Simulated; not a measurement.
Below is a relaxed structure of Zr3F2. The cell was found from a structure generator's guess, not taken from experiment.

All numbers below come from DFT PBE, scalar-relativistic, plane waves, PAW. Cutoff 420 eV, Γ-centred mesh, Gaussian smearing, no spin polarisation.

```
Zr F
1.0
     4.23346    0.00000    0.00000
     0.00000    4.67903    0.00000
     0.00000    0.00000    7.05329
Zr F
3 2
Direct
  0.50000 0.00000 0.21914
  0.50000 0.00000 0.78086
  0.50000 0.50000 0.00000
  0.00000 0.00000 0.50000
  0.50000 0.00000 0.50000
```

Formation energies are uncorrected and refer to the elements' standard structures at the same level (F₂ as a molecule).

(1) Find its symmetry and describe it.

(2) How far does it lie from the elements in energy?

(3) Is it a metal?

Results:

(1) Pmmm (No. 47). Conventional cell: a = 4.233 Å, b = 4.679 Å, c = 7.053 Å. Around Zr on a site of symmetry mm2 lie 1 F at 1.98 Å, 2 Zr at 2.80 Å, 2 F at 2.90 Å and 1 Zr at 3.09 Å; Zr on a site of symmetry mmm is surrounded by 4 Zr at 2.80 Å; around F on its first site lie 2 F at 2.12 Å (long contacts); F on its second site is surrounded by 2 Zr at 1.98 Å and 2 F at 2.12 Å.

(2) −0.23 eV/atom.

(3) Yes, bands cross the Fermi level on the 10×8×6 mesh.

The last run used a 10×8×6 mesh (in the run's order of axes) for its 5-atom cell and Gaussian smearing of 0.10 eV. The cell is a metal run without spin; a magnetic state may lie lower. Symmetry constrained the relaxation, so the result can be a saddle point. Another cell of Zr3F2 relaxed alike, in R32, lies 0.79 eV/atom lower, so this cell isn't the stable form at this level.

Wall-clock times with 5 atoms in the input, where recorded: PBE single point (2 runs), 8 to 49 s each; PBE cell relaxation (3 runs), 2.6 to 6.4 min each. They ran on one thread of Intel Xeon Platinum 8259CL (Skylake/Cascade Lake). Launch command: `dft run input.yaml --threads 1 --pin off --max-ram 2560MiB --backend cpu --events-out ev --progress --plain --runs-dir out`. This isn't a like-for-like benchmark. The hosts were shared, and the program was a development build.
